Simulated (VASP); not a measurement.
Write the native input for VASP 6.6.1 that does the following.

| Quantity | Value |
| --- | --- |
| Task | relaxation of cell and atoms |
| Functional | PBE |
| Potentials or basis | VASP PAW PBE potentials, release 64 (Hg, Se) |
| Cutoff | 600 eV |
| k mesh | 9 × 9 × 3 |
| Occupations | gaussian, width 0.03 eV |
| Spin | no spin polarisation |
| Further INCAR settings | ALGO = Normal; EDIFF = 1e-07; IBRION = 2; EDIFFG = -0.005; NSW = 90; ISIF = 3 |

The structure of HgSe lies in POSCAR:

```
HgSe                                    
1.0
    4.5485866415      0.0000000000     -0.0000000000
   -2.2742933207      3.9391915887     -0.0000000000
    0.0000000000      0.0000000000      9.9569380577
  Hg              Se            
     3     3
Direct
     0.7292951424701647    0.0000000000000000    0.3333333300000021
     0.9999999999985539    0.7292951424672730    0.6666666699999979
     0.2707048575312809    0.2707048575327268    0.0000000000000000
     0.4842122571072130    0.0000000000000000    0.8333333300000021
     0.0000000000014784    0.4842122571101695    0.1666666699999979
     0.5157877428913087    0.5157877428898304    0.5000000000000000
```

Measurements of this composition are mostly on another form, of space group No. 216.

These files were run (other wordings do the same):

INCAR

```
SYSTEM = HgSe
PREC = Accurate
ENCUT = 600
EDIFF = 1E-7
ISMEAR = 0
SIGMA = 0.03
LREAL = .FALSE.
LASPH = .TRUE.
NELM = 80
ALGO = Normal
ISIF = 3
LWAVE = .FALSE.
LCHARG = .FALSE.
GGA = PE
IBRION = 2
NSW = 90
EDIFFG = -0.005
KPAR = 2
```

KPOINTS

```
Automatic mesh
0
G
  9 9 3
  0 0 0
```

Potentials or basis: VASP PAW PBE potentials, release 64 (Hg, Se).

Command:

```console
$ cat potpaw_PBE.64/Hg/POTCAR potpaw_PBE.64/Se/POTCAR > POTCAR
$ mpirun -np 2 vasp_std > vasp.out
```

It gave:

| Property | Result |
| --- | --- |
| Relaxed volume | 29.77 Å³/atom |
| Relaxed cell | a = 4.549 Å, b = 4.549 Å, c = 9.966 Å, α = 90.00°, β = 90.00°, γ = 120.00° |
| Space group after relaxing (to 0.05 Å) | P3_121 (No. 152) |
| Energy gained by relaxing | 0.0 meV/atom |
| Ionic steps | 5 |
| Pressure after relaxing | 0.0 GPa |
| Largest force after relaxing | 0.004 eV/Å |
| Band gap on the k mesh | 1.08 eV, indirect (least direct gap 1.11 eV) |

Caveat: spin-orbit coupling is left out, which moves the levels of the heavy elements; an odd mesh through Γ misses points on the zone boundary, where band edges often lie.

Run time: 3.5 min on 2 MPI ranks on Intel(R) Xeon(R) Platinum 8375C CPU @ 2.90GHz (Ice Lake), on a shared host, peak memory 0.44 GiB a rank.
